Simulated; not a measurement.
**Two structures of WS3 under several functionals**

Plane-wave DFT with scalar-relativistic PAW potentials (420 eV, r2SCAN 500 eV). Each structure was relaxed within its symmetry at each level.
A. P6_3/mmc, 8 atoms in the computed cell, a = 4.348 Å, c = 7.700 Å; sites (symmetry × multiplicity) W -6m2 × 2, S -6m2 × 2 + 3m. × 4
B. Pm-3n, 8 atoms in the computed cell, a = 4.921 Å; sites (symmetry × multiplicity) W m-3. × 2, S -4m.2 × 6
(cells at PBE)

Task: Does the choice of functional change which is lower?

Result:
| level | E(B) − E(A) (meV/atom) | V(A) (Å³/atom) | V(B) (Å³/atom) |
| --- | --- | --- | --- |
| PBE | 260 | 15.76 | 14.89 |
| r2SCAN | 276 | 15.66 | 14.84 |

No: at every level A is lower; the difference varies by 16 meV/atom between levels.

Spin–orbit coupling is left out, which can shift energies with elements as heavy as these.

Run times: 4 timed runs behind this (inputs of 8 atoms) needed 41 s to 3.3 min of wall time each, on one thread of Arm Neoverse V2 or Intel Xeon Platinum 8375C (Ice Lake). The hosts were shared, and the program was a development build.
